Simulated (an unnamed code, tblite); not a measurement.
## A script for CsCl (GFN2-xTB)

These are simulated results from tblite 0.8.0, not measurements. The cell was built from a prototype and was relaxed with r2SCAN in plane waves (unnamed code). Not every such cell is a known phase. All runs are without spin polarisation.

The symmetry is P6_3/mmc (No. 194, hexagonal); a = 5.939 Å, c = 6.954 Å in the conventional setting, 53.10 Å³ an atom. Cs is surrounded by 5 Cl at 3.43–3.48 Å; Cl is surrounded by 5 Cs at 3.43–3.48 Å.

tblite solves periodic systems at the zone centre alone, so the script builds a cluster of 2×2×2 conventional cells (32 atoms), which folds in a coarse mesh of k points.

The script, run.py:

```python
import json
from ase import Atoms
from ase.build import make_supercell
from ase.units import Bohr, GPa, Hartree
from tblite.interface import Calculator

atoms = Atoms(['Cs', 'Cs', 'Cl', 'Cl'],
              cell=[[5.93860727, 0.0, 0.0], [-2.96930364, 5.14298476, 0.0], [0.0, 0.0, 6.95420912]],
              scaled_positions=[[0.333333333, 0.666666667, 0.25], [0.666666667, 0.333333333, 0.75], [0.666666667, 0.333333333, 0.25], [0.333333333, 0.666666667, 0.75]],
              pbc=True)
cluster = make_supercell(atoms, [[2, 0, 0], [0, 2, 0], [0, 0, 2]])
calc = Calculator('GFN2-xTB', cluster.numbers, cluster.positions / Bohr, lattice=cluster.cell[:] / Bohr, periodic=cluster.pbc)
calc.set('temperature', 0.02 / Hartree)
calc.set('max-iter', 150)
res = calc.singlepoint()
levels = res.get('orbital-energies') * Hartree
nv = round(res.get('orbital-occupations').sum() / 2)
cells = len(cluster) // len(atoms)
out = {'energy_per_cell': res.get('energy') * Hartree / cells, 'homo': levels[nv - 1], 'lumo': levels[nv],
       'stress': (-res.get('virial') * Hartree / cluster.get_volume() / GPa).tolist(), 'charges': res.get('charges')[:len(atoms)].tolist(), 'electrons': 2 * nv / cells}
json.dump(out, open('results.json', 'w'))
for key, value in out.items():
    print(key, value)
```

Command: `python run.py`.

Output:

```
------------------------------------------------------------
  cycle        total energy    energy error   density error
------------------------------------------------------------
      1     -76.71435582467  -7.6724292E+01   5.1290244E-01
      2     -77.10803140956  -3.9367558E-01   1.6619428E-01
      3     -77.51067554980  -4.0264414E-01   1.8901761E-01
      4     -77.44229349714   6.8382053E-02   3.2879702E-01
      5     -77.46142892876  -1.9135432E-02   3.2702081E-01
      6     -77.56098840537  -9.9559477E-02   7.9825657E-02
      7     -77.57707885231  -1.6090447E-02   2.1136064E-02
      8     -77.57745164142  -3.7278911E-04   8.7370106E-03
      9     -77.57753563135  -8.3989931E-05   1.9177033E-03
     10     -77.57753710939  -1.4780427E-06   1.4627976E-03
     11     -77.57753839759  -1.2881987E-06   4.4096197E-04
     12     -77.57753854858  -1.5099369E-07   6.6996345E-05
     13     -77.57753855098  -2.4029561E-09   2.3148542E-06
------------------------------------------------------------

energy_per_cell -263.8740435413851
homo -11.99177688012987
lumo -8.045284334017092
stress [[-0.052830146946303905, -0.0001635849027626183, 2.091410977770988e-06], [-0.00016358490276261213, -0.053019042433438815, -1.2074766869538262e-06], [2.091410977770268e-06, -1.2074766869527865e-06, 0.5010599343977741]]
charges [0.6745706549187598, 0.6745665641164803, -0.674568968387912, -0.6745689297699781]
electrons 16.0
```

The cycle table is in hartree for the whole cluster, and the lines after it are in eV (the energy for one cell). The printed stress is in GPa and positive in compression, and the pressure is its mean diagonal.

GFN2-xTB gives a gap of 3.95 eV. On the same cell, plane-wave PBE (unnamed code, 6×6×4 k points and the special points) gives a gap of 4.49 eV and r2SCAN a gap of 5.09 eV; on shared hosts these took about 3.6 and 8.9 core-seconds on the 4-atom cell. Spin-orbit coupling, left out in all these runs, can cut or reorder the gap by tenths of an eV, up to about 1 eV with Pb or Bi. xTB was fitted to molecules, so gaps, charges and pressures of solids can be far off, and the gap also depends on the size of the cluster.

The same script was run on cells scaled at fixed shape and fractional coordinates:

```csv
volume (Å³/atom),energy (meV/atom),"pressure (GPa, positive in compression)",gap (eV)
46.73,11.5,0.47,4.04
49.91,4.0,0.28,4.05
53.10,0.0,0.13,3.95
56.29,-1.4,0.01,3.72
59.47,-0.9,-0.09,3.49
```

A Birch-Murnaghan fit puts the minimum at 56.90 Å³/atom, 7.2 % above the given cell, with a bulk modulus of 1.66 GPa at fixed shape.

xTB was fitted mostly to molecules, and a small cluster samples few k points, so gaps, pressures and kinks along a curve can be far from a solid's.

Spin-orbit coupling is left out.
